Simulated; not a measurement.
Crystal: DyS.

```
CELL_PARAMETERS angstrom
0.00000 2.78029 2.78029
2.78029 0.00000 2.78029
2.78029 2.78029 0.00000
ATOMIC_POSITIONS crystal
Dy 0.50000 0.50000 0.50000
S 0.00000 0.00000 0.00000
```

The cell comes from a database or a generator and needn't be the stable form of this composition.

Below is the output of the program for this cell. Logs are shortened: lines on timing, memory, paths and dates and some standing lists are left out, and cuts for length are marked.

```text
Warning: output.stress: scf.convergence.dr2_threshold = 1e-7 eV (the SCF's general default) is looser than the 2e-10 eV advised for a printed stress (1e-10 eV for each atom of the cell: 2). What an SCF threshold leaves in a stress goes as its square root, and in the free energy as the threshold itself, and one threshold admits the most on a small cell: of the crystals measured, under no hybrid functional and no lock of the moments, on runs that ended without the residual-converged pass, on stresses that held no estimate of that error, the worst erred by over 100 MPa in a component at 1e-7 eV an atom and by under 5 at 1e-10. Every solve of this run answers to scf.convergence.dr2_threshold, and the tensor of one is reported: a single SCF on the reported geometry and on this run's grids (its basis.xc_grid and basis.ecutrho_ratio typed), with scf.convergence.dr2_threshold at 2e-10 eV or tighter, prints it and tightens no other solve. Else set scf.convergence.dr2_threshold to 2e-10 eV or tighter. The threshold is an SCF's pass mark: one that does not reach it within its budget of iterations ends unconverged, or closes short of it on a stop that the run arms, and scf.convergence.dr2_threshold's page says what that costs each kind of run
Warning: RAYON_NUM_THREADS=2 ignored (pool sized by the plan → 2); use --threads N
Engine: dft, x86_64-unknown-linux-gnu
Pseudopotentials: kind: paw
Pseudopotential: Dy, paw, valence charge 20, recommended cutoff 420 eV (normal), Dy.paw
Pseudopotential: S, paw, valence charge 6, recommended cutoff 420 eV (normal), S.paw
Functional definition: PBE
  parameter kappa = 0.804
  parameter beta = 0.06672455060314922
  exchange = pbe_x(kappa = kappa, mu = beta*pi^2/3)
  correlation = pbe_c(beta = beta)
Crystal: 2 atoms, lattice volume = 42.983 Å³
Basis set: ecut = 420 eV, 869 PW (Γ), exchange–correlation on 54×54×54 points (8 copies of the dense FFT grid, shifted against one another)
Bands: 20, of which v1, the nominal top of the filled ones, is band 13 counted from 1 (12 counted from 0)
Symmetry: 48 space group operations
Space group: Fm-3m (ITA 225), of the structure as read, at distance tolerance 3.5e-5 Å
Magnetic group: BNS 225.116 (UNI 1618), of the structure as read, at distance tolerance 3.5e-5 Å
k-points: 16 of 216
Non-local potential: Dy, projectors of the file, l = 0: 3, l = 1: 2, l = 2: 2, l = 3: 3
Non-local potential: S, projectors of the file, l = 0: 2, l = 1: 2, l = 2: 2
PAW form: soft (Blöchl's): semilocal exchange-correlation on the pseudo side does not see the compensation charge
PAW one-centre angular grid: Dy, 590 points (default); XC on 64 Gauss nodes
PAW one-centre angular grid: S, 110 points (default); XC on 64 Gauss nodes
[... 27 lines left out ...]
Absolute magnetization: 4.5346 μB (∫|ρ↑−ρ↓|, with the PAW one-centre terms)
Spin contamination: 0.0825 ħ² per cell (⟨S²⟩ above its minimum at these occupations)
Per-site moments (μB) at R_I (Å): [(4.454475738965924, 1.146870417), (-0.021595466876380358, 1.146870417)]
Free energy (F): -11511.647686 eV
Harris-Foulkes:  -11511.647686 eV  (|F-HF|=1.88e-9)
Internal energy: -11511.597861 eV  (E = F + TS)
E sigma→0 (E₀):  -11511.622773 eV
Entropy (-TS):   -0.049825 eV (-24.913 meV/atom)
Fermi energy:    13.434137 eV
--- Per-component energies (eV) ---
  E_band       = 45.336478
  E_kinetic    = 475.116388
  E_local      = -3556.400204  (includes V_loc(G=0)·N_el)
  E_nonlocal   = 812.808106
  E_hartree    = 1480.998573
  E_xc         = -281.246256
  E_vxc        = -299.422690  (∫ρ·V_xc dr)
  E_paw        = -7515.941393  (= ΣΔE_a)
  E_vpaw       = -348.758715  (= ΣTr[D̂ρ^β])
  E_aug_tail   = -0.000003  (compensation charges beyond the density's cutoff)
  E_ewald      = -2926.933073
  E_smearing   = -0.049825  (= −TS)
  E_closure    = -0.000000  (closes the sum)
  Σ components = -11511.647686   (vs F -11511.647686, Δ=0.00e0)
--- Forces (eV/Å), atoms counted from 1 ---
  atom   1  Dy     0.00000000    -0.00000000     0.00000000
  atom   2  S     -0.00000000     0.00000000    -0.00000000
  max |Σ_I F_I| component: 3.57e-29 eV/Å
--- Stress (GPa, compression-positive) ---
        2.448892      -0.000000       0.000000
        0.000000       2.448892      -0.000000
        0.000000       0.000000       2.448892
  P = ⅓ Tr σ = 2.4489 GPa (24.489 kbar)
--- Band table (eV; the first three rows and the last of 32) ---
  k-point 0 ↑: bands = ["-33.5958", "-9.4620", "-9.4620", "-9.4620", "-1.2860", "9.3782", "9.3782", "9.3782", "10.1629", "10.9471", "10.9471", "10.9471", "11.2124", "11.2124", "11.2124", "13.9947", "13.9947", "13.9947", "14.7621", "14.8592"]
  k-point 1 ↑: bands = ["-33.5916", "-9.5758", "-9.4700", "-9.4700", "-0.9877", "8.7721", "9.2347", "9.2347", "10.1703", "10.5208", "10.6811", "10.6811", "10.9167", "10.9167", "10.9481", "14.2257", "14.5631", "14.5631", "16.0547", "16.0547"]
  k-point 2 ↑: bands = ["-33.5830", "-9.7893", "-9.4861", "-9.4861", "-0.3516", "7.3985", "8.8374", "8.8374", "10.1358", "10.2176", "10.2176", "10.2422", "10.8699", "10.8699", "10.9500", "14.9433", "15.9711", "15.9711", "17.8467", "18.4718"]
  k-point 15 ↓: bands = ["-31.6044", "-8.3870", "-8.2723", "-8.2489", "-0.4491", "8.6667", "8.6851", "9.1111", "12.9904", "13.2452", "13.3994", "13.6809", "14.1454", "14.2661", "14.6178", "14.7025", "16.9732", "17.0165", "18.3581", "19.0192"]
--- Relaxed structure (1 steps of the walk, 1 accepted, 0 SCFs on fresh bases) ---
  F+E_penalty+E_count = -11511.64768607 eV   max|allowed force component| = 2.002e-29 eV/Å
  atoms:
    - { symbol: Dy, position: [0.5, 0.5, 0.5] }
    - { symbol: S, position: [0.0, 0.0, 0.0] }
```

Question: What input gives this log?

Answer: Relaxation of the atoms with PBE, collinear spin, ferromagnetic start. The files as run (others can give the same):

input.yaml
```yaml
crystal:
  lattice:
    - [0.0, 2.78029192, 2.78029192]
    - [2.78029192, 0.0, 2.78029192]
    - [2.78029192, 2.78029192, 0.0]
  atoms:
    - { symbol: Dy, position: [0.5, 0.5, 0.5], spin: 5.0 }
    - { symbol: S, position: [0.0, 0.0, 0.0] }
hamiltonian:
  xc: pbe
  pseudopotentials: { kind: paw }
magnetization:
  spin_polarized: true
kpoints:
  mp_grid: { grid: [6, 6, 6] }
scf:
  occupations: { method: fermi_dirac, width: 0.05 }
output:
  forces: true
  stress: true
  eigenvalues: true
relax:
  f_tol: 0.01
  max_steps: 40
```

Potentials or basis: built-in PAW.
Run with:
```console
$ dft run input.yaml --threads 2 --pin off --max-ram 5632MiB --backend cpu --events-out ev --progress --plain --runs-dir out
```

Caveat: the magnetic or orbital state may not be the lowest; the relaxation stopped at its first step, so nothing moved; spin-orbit coupling is left out, which moves the levels of the heavy elements; without U or exact exchange the f levels are misplaced, which can close gaps and shift moments and volumes; the thresholds are loose for stress.

Timing: the PBE relaxation behind this (2 atoms in its input) took 0.86 s of wall time on 2 threads of AMD EPYC 9R45 (Zen 5), with a peak memory of 0.46 GiB. The host was shared, so the time is rough. The program was a development build.
